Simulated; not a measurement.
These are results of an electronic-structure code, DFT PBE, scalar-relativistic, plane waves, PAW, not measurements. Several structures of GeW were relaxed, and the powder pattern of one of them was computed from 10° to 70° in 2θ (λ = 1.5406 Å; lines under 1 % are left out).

Cu Kα1 powder pattern (kinematic, no thermal factors).
```
2θ (°)  relative intensity
 30.00                  34
 34.78                 100
 50.00                  73
 59.41                  16
 62.34                  25
```

Problem. Which structure gives it?
A.

```cif
data_structure
_symmetry_space_group_name_H-M 'Fm-3m'
_symmetry_Int_Tables_number 225
_cell_length_a 5.1552
_cell_length_b 5.1552
_cell_length_c 5.1552
_cell_angle_alpha 90.000
_cell_angle_beta 90.000
_cell_angle_gamma 90.000
_cell_volume 137.01
loop_
_atom_site_label
_atom_site_type_symbol
_atom_site_symmetry_multiplicity
_atom_site_Wyckoff_symbol
_atom_site_fract_x
_atom_site_fract_y
_atom_site_fract_z
_atom_site_occupancy
Ge1 Ge 4 b 0.50000 0.00000 0.00000 1
W1 W 4 a 0.00000 0.00000 0.00000 1
```

B.

```cif
data_structure
_symmetry_space_group_name_H-M 'P-6m2'
_symmetry_Int_Tables_number 187
_cell_length_a 3.2120
_cell_length_b 3.2120
_cell_length_c 3.6089
_cell_angle_alpha 90.000
_cell_angle_beta 90.000
_cell_angle_gamma 120.000
_cell_volume 32.24
loop_
_atom_site_label
_atom_site_type_symbol
_atom_site_symmetry_multiplicity
_atom_site_Wyckoff_symbol
_atom_site_fract_x
_atom_site_fract_y
_atom_site_fract_z
_atom_site_occupancy
Ge1 Ge 1 a 0.00000 0.00000 0.00000 1
W1 W 1 f 0.66667 0.33333 0.50000 1
```

C.

```cif
data_structure
_symmetry_space_group_name_H-M 'Pm-3m'
_symmetry_Int_Tables_number 221
_cell_length_a 3.1347
_cell_length_b 3.1347
_cell_length_c 3.1347
_cell_angle_alpha 90.000
_cell_angle_beta 90.000
_cell_angle_gamma 90.000
_cell_volume 30.80
loop_
_atom_site_label
_atom_site_type_symbol
_atom_site_symmetry_multiplicity
_atom_site_Wyckoff_symbol
_atom_site_fract_x
_atom_site_fract_y
_atom_site_fract_z
_atom_site_occupancy
Ge1 Ge 1 a 0.00000 0.00000 0.00000 1
W1 W 1 b 0.50000 0.50000 0.50000 1
```

D.

```cif
data_structure
_symmetry_space_group_name_H-M 'P6_3/mmc'
_symmetry_Int_Tables_number 194
_cell_length_a 3.1908
_cell_length_b 3.1908
_cell_length_c 7.2973
_cell_angle_alpha 90.000
_cell_angle_beta 90.000
_cell_angle_gamma 120.000
_cell_volume 64.34
loop_
_atom_site_label
_atom_site_type_symbol
_atom_site_symmetry_multiplicity
_atom_site_Wyckoff_symbol
_atom_site_fract_x
_atom_site_fract_y
_atom_site_fract_z
_atom_site_occupancy
Ge1 Ge 2 c 0.33333 0.66667 0.25000 1
W1 W 2 a 0.00000 0.00000 0.00000 1
```

Solution. A. Its strongest line, at 2θ = 34.78°, has d = λ/(2 sin θ) = 2.578 Å and is the (2 0 0) reflection of the conventional Fm-3m cell with a = 5.155 Å. The others have their strongest lines at 40.9° (B); 40.7° (C); 40.9° (D).

The cells needn't be stable.
